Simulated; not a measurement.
## LaOF (PbFCl-type structure), explained

The computed numbers are results of r²SCAN, scalar-relativistic (no spin polarisation) in a plane-wave PAW code at 500 eV, Γ-centred 6×6×4 mesh, 0.05 eV Gaussian smearing. The datasets are the program's generated set soft_2.

The Crystallography Open Database holds a cell of this formula and space group, from which this one stands far in volume, proportions or bonds. The database's entry of this formula in the relaxed cell's space group, P4/nmm, has axes of 4.085 × 4.085 × 5.830 Å and 16.21 Å³/atom (2015), the relaxed one 3.982 × 3.982 × 6.025 Å and 15.92.

The relaxed structure (symmetry read at 0.01 Å). It takes space group P4/nmm (No. 129, tetragonal). The conventional cell has a = 3.982 Å, b = 3.982 Å, c = 6.025 Å, α = 90.00°, β = 90.00°, γ = 90.00°. La (site symmetry 4mm) is surrounded by 4 O at 2.35 Å and 1 F at 2.45 Å. O (site symmetry -4m2) has 4 La at 2.35 Å as nearest neighbours. F (site symmetry 4mm) has 1 La at 2.45 Å as nearest neighbours. (Shells end 15 % past the nearest neighbour.)

Results at this level of theory:

* Volume: 15.92 Å³/atom
* Band gap: 4.73 eV
* Smallest direct gap: 5.03 eV
* Bader charges: La 2.18; O -1.33; F -0.85 e
* f electrons (orthogonalised atomic orbitals): La 0.27
* Formation energy from the elements (0 K, uncorrected): -4.07 eV/atom
* Bulk modulus (Birch–Murnaghan): 83 GPa
* Pressure derivative B0′: 5.1
* Elastically stable: no (eigenvalue of -0.4 GPa)

Should it be a metal or an insulator?

Formal charges La³⁺, O²⁻, F⁻ balance and leave closed shells on every ion, so a band insulator is expected, and the gap is 4.73 eV.

It is indirect: 4.73 eV, against 5.03 eV for the smallest direct gap. Within 0.6 eV of the edges the projected states are 84 % O 2p at the top of the valence band and 60 % La 4f at the bottom of the conduction band. The gap runs from the anion's p states to empty La levels; semilocal functionals put empty 4f levels too low, so in the real crystal the edge is more likely La 5d.

Bader charges against formal ones: La +2.18 (+3), O −1.33 (−2), F −0.85 (−1). The cations give up 73 % of the formal charge; Bader charges stay under formal ones because the anions' density reaches into the cations' basins.

How stiff is it, in energy terms?

B0·V0 = 83.3 GPa × 15.92 Å³ = 8.27 eV/atom sets the scale: near the minimum ΔE ≈ ½ B0 V0 x², with x = V/V0 − 1, and a pressure of 0.8 GPa squeezes the volume by about 1 %. At the ends of the curve: x = −4.0 % predicts 6.6 meV/atom and the run gives 7.2; x = +7.0 % predicts 20.3 meV/atom and the run gives 17.7. The curve is steeper than the parabola on the compressed side and flatter on the expanded side: the bulk modulus rises with pressure.

Semilocal functionals underestimate band gaps, commonly by a third or more. No spin–orbit coupling, a notable omission for heavy elements.

Wall times with 6 atoms in the input, where recorded: r2SCAN single point, 25 s; r2SCAN fixed-volume relaxation (5 runs), 28 to 35 s each; r2SCAN elastic-constant run, 4.1 min. They ran on 4 threads of Arm Neoverse V1. Launch command: `dft run input.yaml --threads 4 --pin off --max-ram 8192MiB --backend cpu --events-out ev --progress --plain --runs-dir out`. This isn't a like-for-like benchmark. The hosts were shared, and the program was a development build.
